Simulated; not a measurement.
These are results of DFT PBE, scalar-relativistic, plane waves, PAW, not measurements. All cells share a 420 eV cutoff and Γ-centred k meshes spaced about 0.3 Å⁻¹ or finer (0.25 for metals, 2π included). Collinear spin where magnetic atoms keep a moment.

Temperature and zero-point effects are left out.

Two forms of Yb2SF4 were relaxed alike.

1. (ferromagnetic moments up to 0.4 μB)

Space group P4mm (No. 99). a = 5.269 Å, b = 5.269 Å, c = 4.399 Å, α = 90.00°, β = 90.00°, γ = 90.00°
| atom | site | symmetry | x | y | z |
| --- | --- | --- | --- | --- | --- |
| Yb | 2c | 2mm. | 0.5000 | 0.0000 | 0.5961 |
| S | 1a | 4mm | 0.0000 | 0.0000 | 0.7798 |
| F | 1a | 4mm | 0.0000 | 0.0000 | 0.2725 |
| F | 2c | 2mm. | 0.5000 | 0.0000 | 0.1018 |
| F | 1b | 4mm | 0.5000 | 0.5000 | 0.5902 |

2. (ferromagnetic moments up to 0.7 μB)

Space group P-3m1 (No. 164). a = 3.972 Å, b = 3.972 Å, c = 9.823 Å, α = 90.00°, β = 90.00°, γ = 120.00°
```csv
atom,site,symmetry,x,y,z
Yb,2d,3m.,0.3333,0.6667,0.6882
S,1b,-3m.,0.0000,0.0000,0.5000
F,2d,3m.,0.3333,0.6667,0.2921
F,2d,3m.,0.3333,0.6667,0.8866
```

**Question.** Which form is favoured at zero pressure, and by what margin per atom?

**Answer.** Cell 2 is lower, by 77 meV/atom. Cell 1 has space group P4mm (No. 99), 17.4 Å³/atom and no gap on its mesh; cell 2 has space group P-3m1 (No. 164), 19.2 Å³/atom and no gap. Counting F or S atoms around Yb (for each partner element, those within 1.25 times its shortest distance or 1.15 times the sum of covalent radii, where it is the nearest in units of that sum or under 1.3; a plus sign parts groups by distance over the sum of covalent radii), cell 1 has Yb 4+2 and cell 2 has Yb 1+6. In cell 1, Yb is surrounded by 2 F at 2.17–2.22 Å, 2 F at 2.63 Å and 2 S at 2.76 Å; around S lie 2 F at 2.17–2.23 Å and 4 Yb at 2.76 Å; F on a site of symmetry 4mm has 2 S at 2.17–2.23 Å; 2 more sites not described. In cell 2, around Yb lie 1 F at 1.95 Å, 3 F at 2.30 Å and 3 S at 2.95 Å; around S lie 6 Yb at 2.95 Å and 6 F at 3.07 Å; F on its first site has 3 Yb at 2.30 Å, 3 F at 2.89 Å and 3 S at 3.07 Å; 1 more site not described. Both come from trial cells of a structure search, whose lowest cell (P-4m2, 14.6 Å³/atom) lies 95 meV/atom below the lower of the two.

Weakly bound directions are ill-defined at this level, which has no dispersion term (P-3m1), and this can change margins and order among such cells. No Hubbard U is applied to the open shell of Yb. The magnetic state reached may not be the lowest. In such compounds a missing gap is often an artefact of a semilocal functional without U, since the open shell pins the Fermi level. Cells relaxed within their symmetry can be saddle points. Some candidate types were left out of the draw beforehand, so a known form may be missing.

Timing: 3 of the runs behind this (PBE cell relaxation; inputs of 7 atoms) took 10 to 18 min of wall time each, on one thread of Arm Neoverse V1. Launch command: `dft run input.yaml --threads 1 --pin off --max-ram 2560MiB --backend cpu --events-out ev --progress --plain --runs-dir out`. The hosts were shared, and the program was a development build.
